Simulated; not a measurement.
BiSb (rocksalt type), DFT, PBE, all-electron LAPW, scalar-relativistic, on 1 thread of Arm Neoverse V1 (shared host).

Command: `dft run input.yaml --threads 1 --pin off --max-ram 2048MiB --backend cpu --events-out ev --progress --plain --runs-dir out`

```yaml
crystal:
  lattice:
    - [0.0, 2.8120039744, 2.8120039744]
    - [2.8120039744, 0.0, 2.8120039744]
    - [2.8120039744, 2.8120039744, 0.0]
  atoms:
    - { symbol: Bi, position: [0.0, 0.0, 0.0] }
    - { symbol: Sb, position: [0.5, 0.5, 0.5] }
kpoints:
  mp_grid: { grid: [11, 11, 11] }
  band_path:
    path:
      - [0.0, 0.0, 0.0]
      - [0.5, 0.0, 0.5]
      - [0.625, 0.25, 0.625]
      - [0.375, 0.375, 0.75]
      - [0.0, 0.0, 0.0]
      - [0.5, 0.5, 0.5]
      - [0.5, 0.25, 0.75]
      - [0.5, 0.0, 0.5]
    npoints: 8
scf:
  occupations: { method: fermi_dirac, width: 0.1 }
hamiltonian:
  xc: pbe
  pseudopotentials: { kind: all_electron, lapw: { basis_error: 0.001 } }
output:
  forces: true
  stress: true
  eigenvalues: true
  populations: true
  dos: { projected: true, de: 0.2, e_range: [-14, 8] }
```

(1) How large is the problem that the program sets up?

(2) About how long does it take?

Results:

(1) 56 irreducible k-points, 411 plane waves at Γ, 36 bands.

(2) 39 s of wall time for 10 SCF iterations. Times on shared machines scatter by tens of per cent.
